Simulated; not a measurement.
All numbers below come from DFT PBE, scalar-relativistic, plane waves, PAW. Settings: cutoff 420 eV, Γ-centred meshes spaced at most about 0.3 Å⁻¹, and about 0.25 Å⁻¹ or finer for metals (2π included), Gaussian smearing. Collinear spin in cells that started with moments and kept them past the coarse steps, no spin elsewhere.

Each of these unrelaxed guesses is relaxed in cell and atoms within its symmetry. A guess keeps its type if space group and coordination stay and the shape of the cell changes little (axis ratios within about 15 %, angles within 6°); the volume may change.

1. Na2N (collinear spin from parallel moments)

```cif
data_structure
_symmetry_space_group_name_H-M 'P-3m1'
_symmetry_Int_Tables_number 164
_cell_length_a 3.3663
_cell_length_b 3.3663
_cell_length_c 5.7065
_cell_angle_alpha 90.000
_cell_angle_beta 90.000
_cell_angle_gamma 120.000
_cell_volume 56.00
loop_
_atom_site_label
_atom_site_type_symbol
_atom_site_symmetry_multiplicity
_atom_site_Wyckoff_symbol
_atom_site_fract_x
_atom_site_fract_y
_atom_site_fract_z
_atom_site_occupancy
Na1 Na 2 d 0.66667 0.33333 0.71756 1
N1 N 1 b 0.00000 0.00000 0.50000 1
```

2. Ba2TaC2

```cif
data_structure
_symmetry_space_group_name_H-M 'P-3m1'
_symmetry_Int_Tables_number 164
_cell_length_a 4.0479
_cell_length_b 4.0479
_cell_length_c 7.1099
_cell_angle_alpha 90.000
_cell_angle_beta 90.000
_cell_angle_gamma 120.000
_cell_volume 100.89
loop_
_atom_site_label
_atom_site_type_symbol
_atom_site_symmetry_multiplicity
_atom_site_Wyckoff_symbol
_atom_site_fract_x
_atom_site_fract_y
_atom_site_fract_z
_atom_site_occupancy
Ba1 Ba 2 d 0.66667 0.33333 0.86860 1
Ta1 Ta 1 b 0.00000 0.00000 0.50000 1
C1 C 2 d 0.66667 0.33333 0.22054 1
```

3. Be4Os

```cif
data_structure
_symmetry_space_group_name_H-M 'I4/mmm'
_symmetry_Int_Tables_number 139
_cell_length_a 4.5154
_cell_length_b 4.5154
_cell_length_c 4.7767
_cell_angle_alpha 90.000
_cell_angle_beta 90.000
_cell_angle_gamma 90.000
_cell_volume 97.39
loop_
_atom_site_label
_atom_site_type_symbol
_atom_site_symmetry_multiplicity
_atom_site_Wyckoff_symbol
_atom_site_fract_x
_atom_site_fract_y
_atom_site_fract_z
_atom_site_occupancy
Be1 Be 8 h 0.16680 0.16680 0.00000 1
Os1 Os 2 b 0.00000 0.00000 0.50000 1
```

4. TlMo4F (collinear spin from parallel moments)

```cif
data_structure
_symmetry_space_group_name_H-M 'P4/mmm'
_symmetry_Int_Tables_number 123
_cell_length_a 4.0475
_cell_length_b 4.0475
_cell_length_c 5.7239
_cell_angle_alpha 90.000
_cell_angle_beta 90.000
_cell_angle_gamma 90.000
_cell_volume 93.77
loop_
_atom_site_label
_atom_site_type_symbol
_atom_site_symmetry_multiplicity
_atom_site_Wyckoff_symbol
_atom_site_fract_x
_atom_site_fract_y
_atom_site_fract_z
_atom_site_occupancy
Tl1 Tl 1 d 0.50000 0.50000 0.50000 1
Mo1 Mo 4 i 0.50000 0.00000 0.72658 1
F1 F 1 a 0.00000 0.00000 0.00000 1
```

Q: Which keep their type?

A: Guess 1 keeps its type.

```csv
guess,kept,start group,end group,V start (Å³/atom),V end,"b/a and c/a, end over start",nearest neighbours start,nearest neighbours end
1,yes,P-3m1,P-3m1,18.7,22.0,"1.00, 0.88","N 6, Na 3","N 6, Na 3"
2,no,P-3m1,P-3m1,20.2,22.3,"1.00, 1.79","Ba 4, C 4, Ta 12","Ba 3, C 3, Ta 6"
3,no,I4/mmm,I4/mmm,9.7,11.5,"1.00, 0.60","Be 2, Os 4","Be 4, Os 12"
4,no,P4/mmm,P4/mmm,15.6,18.6,"1.00, 1.75","F 8, Mo 5, Tl 8","F 8, Mo 6, Tl 8"
```

Neighbours count within 15 % of an atom's shortest distance; end groups are read at 0.02 Å (0.05 Å in metals).

These runs have no spin–orbit coupling, which can matter for Os, Ta and Tl. A magnetic state wasn't ruled out in cells without spin, among them Ba2TaC2 P-3m1. Another magnetic order may lie lower. Cells relaxed within their symmetry can be saddle points.

Run times: 4 of the runs behind this (PBE cell relaxation; inputs of 3 to 6 atoms) took 55 s to 2.5 min of wall time each, on one thread of Arm Neoverse N1 or Intel Xeon at 2.7 GHz. Launch command: `dft run input.yaml --threads 1 --pin off --max-ram 2560MiB --backend cpu --events-out ev --progress --plain --runs-dir out`. The hosts were shared with other jobs. The program was a development build.
